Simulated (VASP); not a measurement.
# HfS2 in VASP: notebook

Runs on HfS2. Level: PBE+D3(BJ). Tasks: single point.

Everything below comes from runs of VASP 6.6.1. Logs are shortened: lines on timing, memory, paths and dates and some standing lists are left out, and cuts for length are marked.

**1. The structure**

The cell holds a slab with vacuum, 3 atoms: a = 3.618 Å, b = 3.618 Å, c = 32.000 Å, α = 90.00°, β = 90.00°, γ = 120.00°.

The cell was built by a generator and needn't be a form met in nature.

**2. Single point, PBE+D3(BJ)**

The input, INCAR:

```
SYSTEM = HfS2
PREC = Accurate
ENCUT = 520
EDIFF = 1E-6
ISMEAR = 0
SIGMA = 0.02
LREAL = .False.
LASPH = .True.
NELM = 100
ALGO = Normal
ISIF = 2
LWAVE = .False.
LCHARG = .False.
LDIPOL = .True.
IDIPOL = 3
DIPOL = 0.5 0.5 0.500
GGA = PE
IVDW = 12
NBANDS = 18
```

The input, KPOINTS:

```
Automatic mesh
0
Gamma
  9 9 1
  0 0 0
```

The input, POSCAR:

```
HfS2
1.0
    3.6184393595      0.0000000000      0.0000000000
   -1.8092196798      3.1336604074      0.0000000000
    0.0000000000      0.0000000000     32.0000000000
Hf S
1 2
Direct
    0.0000000000      0.0000000000      0.5000000000
    0.3333333333      0.6666666667      0.5454857975
    0.6666666667      0.3333333333      0.4545142025
```

Potentials or basis: VASP PAW PBE potentials, release 64 (Hf_pv, S).

The run is started by

```
cat potpaw_PBE.64/Hf_pv/POTCAR potpaw_PBE.64/S/POTCAR > POTCAR
mpirun -np 1 vasp_std > vasp.out
```

OUTCAR:

```text
SYSTEM = HfS2
   PREC = Accurate
   ENCUT = 520
   EDIFF = 1E-6
   ISMEAR = 0
   LREAL = .False.
   LASPH = .True.
   NELM = 100
   ISIF = 2
   GGA = PE
   IVDW = 12
 IVDW          = 12

 ion  position               nearest neighbor table
   1  0.000  0.000  0.500-   2 2.55   3 2.55   3 2.55   2 2.55   3 2.55   2 2.55
   2  0.333  0.667  0.545-   1 2.55   1 2.55   1 2.55
   3  0.667  0.333  0.455-   1 2.55   1 2.55   1 2.55

  LATTYP: Found a hexagonal cell.
 ALAT       =     3.6184393595
 C/A-ratio  =     8.8435916208

  Lattice vectors:

 A1 = (   3.6184393595,   0.0000000000,   0.0000000000)
 A2 = (  -1.8092196798,   3.1336604074,   0.0000000000)
 A3 = (   0.0000000000,   0.0000000000,  32.0000000000)

Analysis of symmetry for initial positions (statically):
=====================================================================
 Subroutine PRICEL returns:
 Original cell was already a primitive cell.

 Routine SETGRP: Setting up the symmetry group for a
 hexagonal supercell.

 Subroutine GETGRP returns: Found 12 space group operations
 (whereof 12 operations were pure point group operations)
 out of a pool of 24 trial point group operations.

The static configuration has the point symmetry D_3d.

Analysis of symmetry for dynamics (positions and initial velocities):
=====================================================================
 Subroutine PRICEL returns:
 Original cell was already a primitive cell.

 Routine SETGRP: Setting up the symmetry group for a
 hexagonal supercell.

 Subroutine GETGRP returns: Found 12 space group operations
 (whereof 12 operations were pure point group operations)
 out of a pool of 24 trial point group operations.

The dynamic configuration has the point symmetry D_3d.

 Subroutine INISYM returns: Found 12 space group operations
 (whereof 12 operations are pure point group operations),
 and found     1 'primitive' translations

----------------------------------------------------------------------------------------

                                     Primitive cell

  volume of cell :     362.8467

  direct lattice vectors                    reciprocal lattice vectors
     3.618439359  0.000000000  0.000000000     0.276362238  0.159557813  0.000000000
    -1.809219680  3.133660407  0.000000000     0.000000000  0.319115625  0.000000000
     0.000000000  0.000000000 32.000000000     0.000000000  0.000000000  0.031250000

  length of vectors
     3.618439359  3.618439360 32.000000000     0.319115625  0.319115625  0.031250000

  position of ions in fractional coordinates (direct lattice)
     0.000000000  0.000000000  0.500000000
     0.333333333  0.666666667  0.545485797
     0.666666667  0.333333333  0.454514203

  ion indices of the primitive-cell ions
   primitive index   ion index
                 1           1
                 2           2
                 3           3

----------------------------------------------------------------------------------------

 KPOINTS: Automatic mesh

Automatic generation of k-mesh.
 Grid dimensions read from file:
 generate k-points for:    9    9    1

 Generating k-lattice:

  Cartesian coordinates                     Fractional coordinates (reciprocal lattice)
     0.030706915  0.017728646  0.000000000     0.111111111  0.000000000  0.000000000
     0.000000000  0.035457292  0.000000000     0.000000000  0.111111111  0.000000000
     0.000000000  0.000000000  0.031250000     0.000000000  0.000000000  1.000000000

  Length of vectors
     0.035457292  0.035457292  0.031250000

  Shift w.r.t. Gamma in fractional coordinates (k-lattice)
     0.000000000  0.000000000  0.000000000

 Subroutine IBZKPT returns following result:
 ===========================================

 Found     12 irreducible k-points:

 Following reciprocal coordinates:
            Coordinates               Weight
  0.000000  0.000000  0.000000      1.000000
  0.111111 -0.000000  0.000000      6.000000
  0.222222  0.000000  0.000000      6.000000
  0.333333  0.000000  0.000000      6.000000
  0.444444  0.000000  0.000000      6.000000
  0.111111  0.111111  0.000000      6.000000
  0.222222  0.111111  0.000000     12.000000
  0.333333  0.111111  0.000000     12.000000
  0.444444  0.111111  0.000000      6.000000
  0.222222  0.222222  0.000000      6.000000
  0.333333  0.222222  0.000000     12.000000
  0.333333  0.333333  0.000000      2.000000
   k-points           NKPTS =     12   k-points in BZ     NKDIM =     12   number of bands    NBANDS=     18
   number of dos      NEDOS =    301   number of ions     NIONS =      3
   total plane-waves  NPLWV = 188160
   dimension x,y,z NGX =    28 NGY =   28 NGZ =  240
   dimension x,y,z NGXF=    56 NGYF=   56 NGZF=  480
   ions per type =               1   2
   NGX,Y,Z   is equivalent  to a cutoff of  12.86, 12.86, 12.47 a.u.
   NGXF,Y,Z  is equivalent  to a cutoff of  25.73, 25.73, 24.94 a.u.
 SYSTEM =  HfS2
   PREC   = accura    normal or accurate (medium, high low for compatibility)
   ISTART =      0    job   : 0-new  1-cont  2-samecut
   ICHARG =      2    charge: 1-file 2-atom 10-const
   ISPIN  =      1    spin polarized calculation?
   LNONCOLLINEAR =      F non collinear calculations
   LSORBIT =      F    spin-orbit coupling
   LASPH  =      T    aspherical Exc in radial PAW
   ENCUT  =  520.0 eV  38.22 Ry    6.18 a.u.   6.73  6.73 59.50*2*pi/ulx,y,z
   NELM   =    100;   NELMIN=  2; NELMDL= -5     # of ELM steps
   EDIFF  = 0.1E-05   stopping-criterion for ELM
   LREAL  =      F    real-space projection
   EDIFFG = 0.1E-04   stopping-criterion for IOM
   NSW    =      0    number of steps for IOM
   IBRION =     -1    ionic relax: 0-MD 1-quasi-New 2-CG
   NFREE  =      0    steps in history (QN), initial steepest desc. (CG)
   ISIF   =      2    stress and relaxation
   ISYM   =      2    0-nonsym 1-usesym 2-fastsym
   POTIM  = 0.5000    time-step for ionic-motion
   TEBEG  =    0.0;   TEEND  =   0.0 temperature during run
   PSTRESS=    0.0 pullay stress
   NELECT =      22.0000    total number of electrons
   NUPDOWN=      -1.0000    fix difference up-down
   EMIN   =  10.00;   EMAX   =-10.00  energy-range for DOS
   EFERMI =   0.00;   METHOD = LEGACY
   ISMEAR =     0;   SIGMA  =   0.02  broadening in eV -4-tet -1-fermi 0-gaus
   EFERMI_NEDOS =   21; number of points for ismear=-14 and -15
   IALGO  =     38    algorithm
   IMIX   =      4    mixing-type and parameters
     AMIX     =   0.40;   BMIX     =  1.00
     AMIX_MAG =   1.60;   BMIX_MAG =  1.00
  volume/ion in A,a.u.               =     120.95       816.20
  Fermi-wavevector in a.u.,A,eV,Ry     =   0.643144  1.215365  5.627829  0.413634
  Thomas-Fermi vector in A             =   1.710046
   LORBIT       =      0    0 simple, 1 ext, 2 COOP (PROOUT), +10 PAW based schemes
   GGA     = PE    functional components
   LHFCALC =     F    Hartree Fock is set to
   AEXX    =    0.0000 exact exchange contribution
   IVDW    =    12    specifies the selected vdW correction
   LEPSILON=     F    determine dielectric tensor
   LRPA    =     F    only Hartree local field effects (RPA)
 non-spin polarized calculation
 Gauss-broadening in eV      SIGMA  =   0.02
  energy-cutoff  :      520.00
  volume of cell :      362.85
 maximum number of plane-waves:      9799
 NGX is ok and might be reduce to    28
   NGX = 13   NGY = 13   NGZ =119

 number of electron      22.0000001 magnetization

 dipolmoment           0.000000      0.000000     -0.000000 electrons x Angstroem

 Free energy of the ion-electron system (eV)
  ---------------------------------------------------
  ext. energy  EPLUGINS =         0.00000000
  ---------------------------------------------------
  free energy    TOTEN  =       -22.91957612 eV

  energy without entropy =      -22.91957612  energy(sigma->0) =      -22.91957612

 E-fermi :  -4.3878     XC(G=0):  -2.1015

 val. band max:       -4.5879882579   @ k =   0.0000   0.0000   0.0000
 cond. band min:      -3.3414758892   @ k =   0.4444   0.0000   0.0000
 fundamental gap:      1.2465123687
 Fermi energy:        -4.3877928078

 k-point     1 :       0.0000    0.0000    0.0000
  band No.  band energies     occupation
      1     -35.2439      2.00000
      2     -35.1318      2.00000
      3     -35.1318      2.00000
      4     -17.4351      2.00000
      5     -16.0489      2.00000
      6      -8.7012      2.00000
[... 10 lines left out ...]
     17       1.3661      0.00000
     18       1.5967      0.00000

 k-point     2 :       0.1111   -0.0000    0.0000
  band No.  band energies     occupation
      1     -35.2394      2.00000
      2     -35.1553      2.00000
      3     -35.1371      2.00000
      4     -17.2929      2.00000
      5     -16.0566      2.00000
      6      -8.5437      2.00000
[... 10 lines left out ...]
     17       1.1574      0.00000
     18       1.6403      0.00000

 k-point     3 :       0.2222    0.0000    0.0000
  band No.  band energies     occupation
      1     -35.2284      2.00000
      2     -35.2136      2.00000
      3     -35.1504      2.00000
      4     -16.9158      2.00000
      5     -16.0711      2.00000
      6      -8.2112      2.00000
[... 10 lines left out ...]
     17       1.9819      0.00000
     18       2.2732      0.00000

 k-point     4 :       0.3333    0.0000    0.0000
  band No.  band energies     occupation
      1     -35.2804      2.00000
      2     -35.2145      2.00000
      3     -35.1655      2.00000
      4     -16.4850      2.00000
      5     -16.0360      2.00000
      6      -8.6097      2.00000
[... 123 lines left out ...]
      4     -16.2291      2.00000
      5     -16.0739      2.00000
      6      -8.4301      2.00000
[... 10 lines left out ...]
     17       3.1926      0.00000
     18       3.4439      0.00000

 k-point    11 :       0.3333    0.2222    0.0000
  band No.  band energies     occupation
      1     -35.2977      2.00000
      2     -35.2243      2.00000
      3     -35.2023      2.00000
      4     -16.0998      2.00000
      5     -15.9293      2.00000
      6      -8.7411      2.00000
[... 10 lines left out ...]
     17       3.1389      0.00000
     18       3.4988      0.00000

 k-point    12 :       0.3333    0.3333    0.0000
  band No.  band energies     occupation
      1     -35.2680      2.00000
      2     -35.2680      2.00000
      3     -35.2003      2.00000
      4     -15.9678      2.00000
      5     -15.9678      2.00000
      6      -8.3260      2.00000
[... 10 lines left out ...]
     17       3.3601      0.00000
     18       4.5697      0.00000

------------------------ aborting loop because EDIFF is reached ----------------------------------------

 vacuum level on the upper side and lower side of the slab       (xc-potential included)        -0.006        -0.006

 Edisp (eV)   -0.68514

 E8    (eV) :    -0.3146

  FORCE on cell =-STRESS in cart. coord.  units (eV):
  Direction    XX          YY          ZZ          XY          YZ          ZX
  --------------------------------------------------------------------------------------
  -------------------------------------------------------------------------------------
  Total      -0.26819    -0.26819    -0.22206     0.00000     0.00000    -0.00000
  in kB      -1.18419    -1.18419    -0.98053     0.00000     0.00000    -0.00000
  external pressure =       -1.12 kB  Pullay stress =        0.00 kB

 VOLUME and BASIS-vectors are now :
 -----------------------------------------------------------------------------
  energy-cutoff  :      520.00
  volume of cell :      362.85
      direct lattice vectors                 reciprocal lattice vectors
     3.618439359  0.000000000  0.000000000     0.276362238  0.159557813  0.000000000
    -1.809219680  3.133660407  0.000000000     0.000000000  0.319115625  0.000000000
     0.000000000  0.000000000 32.000000000     0.000000000  0.000000000  0.031250000

 POSITION                                       TOTAL-FORCE (eV/Angst)
 -----------------------------------------------------------------------------------
      0.00000      0.00000     16.00000        -0.000000      0.000000      0.000000
     -0.00000      2.08911     17.45555        -0.000000      0.000000     -0.069722
      1.80922      1.04455     14.54445         0.000000     -0.000000      0.069722
 -----------------------------------------------------------------------------------
    total drift:                                0.000000      0.000000      0.000000

  FREE ENERGIE OF THE ION-ELECTRON SYSTEM (eV)
  ---------------------------------------------------
  free  energy   TOTEN  =       -23.6047119844 eV

  energy  without entropy=      -23.6047119844  energy(sigma->0) =      -23.60471198

 vacuum level on the upper side and lower side of the slab         1.752         1.752
```

Wall time 1.8 min (1 thread of Intel Xeon Platinum 8488C (Sapphire Rapids), shared host); peak memory 0.47 GiB.

Results:

- Free energy: -23.6047 eV
- Largest force: 0.070 eV/Å
- Band gap on the k mesh: 1.25 eV, indirect (least direct gap 2.08 eV)
- Dispersion energy per atom: -0.228 eV

Forces on the atoms (eV/Å):
```
Hf   0.000  0.000  0.000
S    0.000  0.000 -0.070
S    0.000  0.000  0.070
```

Levels at points of the mesh, in eV from the valence-band top:
```csv
k point,band 8,band 9,band 10,band 11,band 12,band 13,band 14,band 15
"(0.00, 0.00, 0.00)",-2.59,-0.93,0.00,0.00,2.08,2.08,2.77,5.33
```

Caveat: spin-orbit coupling is left out, which moves the levels of the heavy elements. PBE gaps usually lie below the measured ones, often by a third to a half.

**3. Single point, PBE+D3(BJ)**

This run uses another cell than the first one, of 121.21 Å³/atom, 1.002 times its volume.

The input, INCAR:

```
  ALGO = Fast
  DIPOL = 0.5 0.5 0.500
  EDIFF = 1E-6
  ENCUT = 520
  GGA = PE
  IDIPOL = 3
  ISIF = 2
  ISMEAR = 0
  IVDW = 12
  LASPH = True
  LCHARG = False
  LDIPOL = True
  LREAL = False
  LWAVE = False
  NBANDS = 18
  NELM = 100
  PREC = Accurate
  SIGMA = 0.02
```

The input, KPOINTS:

```
k-points
0
Gamma
  9 9 1
```

The input, POSCAR:

```
HfS2
1.0
    3.6224113667      0.0000000000      0.0000000000
   -1.8112056834      3.1371002665      0.0000000000
    0.0000000000      0.0000000000     32.0000000000
Hf S
1 2
Direct
    0.0000000000      0.0000000000      0.5000000000
    0.3333333333      0.6666666667      0.5454009100
    0.6666666667      0.3333333333      0.4545990900
```

Potentials or basis: VASP PAW PBE potentials, release 64 (Hf_pv, S).

The run is started by

```
cat potpaw_PBE.64/Hf_pv/POTCAR potpaw_PBE.64/S/POTCAR > POTCAR
mpirun -np 1 vasp_std > vasp.out
```

Wall time 2 min (1 thread of Intel Xeon Platinum 8488C (Sapphire Rapids), shared host); peak memory 0.48 GiB.

The run converged. Its results:

```
Free energy                : -23.6044 eV
Largest force              : 0.058 eV/Å
Band gap on the k mesh     : 1.26 eV, indirect (least direct gap 2.08 eV)
Dispersion energy per atom : -0.228 eV
```

Forces in eV/Å, atoms in the order of the input:
```
Hf   0.000  0.000  0.000
S    0.000  0.000 -0.058
S    0.000  0.000  0.058
```

Levels at points of the mesh, in eV from the valence-band top:
| k point | band 7 | band 8 | band 9 | band 10 | band 11 | band 12 | band 13 | band 14 | band 15 | band 16 |
| --- | --- | --- | --- | --- | --- | --- | --- | --- | --- | --- |
| (0.00, 0.00, 0.00) | -2.59 | -2.59 | -0.91 | 0.00 | 0.00 | 2.08 | 2.08 | 2.78 | 5.34 | 5.96 |

Caveat: spin-orbit coupling is left out, which moves the levels of the heavy elements.
